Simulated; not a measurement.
# zincblende-structured AcSe

The computed numbers are results of PBE, scalar-relativistic (no spin polarisation) in a plane-wave PAW code at 600 eV, Γ-centred 10×10×10 mesh, 0.05 eV Gaussian smearing; PAW files: the program's generated set soft_2.

```
CELL_PARAMETERS angstrom
0.00000 3.51287 3.51287
3.51287 0.00000 3.51287
3.51287 3.51287 0.00000
ATOMIC_POSITIONS crystal
Ac 0.00000 0.00000 0.00000
Se 0.25000 0.25000 0.25000
```

The structure was built from a prototype; whether the compound forms in it isn't claimed.

The geometry was relaxed with PBE and stays fixed; the gap of the first row includes a band path, the others are on their meshes. A negative pressure means that the level wants a smaller cell.

```json
{"level": "PBE", "k-mesh": "10×10×10", "gap (eV)": "metal", "P (GPa)": "0.0", "f electrons (Löwdin)": "0.35", "rough cost (core-min)": "–"}
{"level": "LDA", "k-mesh": "10×10×10", "gap (eV)": "metal", "P (GPa)": "-2.5", "f electrons (Löwdin)": "0.35", "rough cost (core-min)": "0.5"}
{"level": "PBE with spin–orbit coupling", "k-mesh": "10×10×10", "gap (eV)": "metal", "P (GPa)": "-0.1", "f electrons (Löwdin)": "0.33", "rough cost (core-min)": "2.8"}
```

(1) And under r²SCAN (10×10×10): gap, pressure?

(2) And under PBEsol (10×10×10): gap, pressure?

Answers:

(1) Gap zero (metallic), pressure 0.0 GPa; cost of the order of 40 core-seconds.

(2) Gap zero (metallic), pressure -1.6 GPa; cost roughly 29 core-seconds.

**Why the levels differ.**

To first order a pressure P at this geometry moves the equilibrium volume by ΔV/V ≈ P/B0, with B0 = 39 GPa from PBE's equation of state: PBEsol −1.59/39.4 = −4.0 %, about 41.6 Å³/atom; LDA −2.50/39.4 = −6.4 %, about 40.6 Å³/atom (from 43.35). These are estimates, not relaxations, and those over 6 % overshoot where the cell shrinks, since it stiffens.

The pressures rise from LDA over PBEsol to PBE. The gradient terms favour an uneven density and so weaken the binding; PBEsol's are smaller than PBE's, and LDA has none.

The cell is a metal with an odd number of electrons, and spin polarisation wasn't tried.

Pressures are a third of the stress tensor's trace; costs are rough, on shared cores.
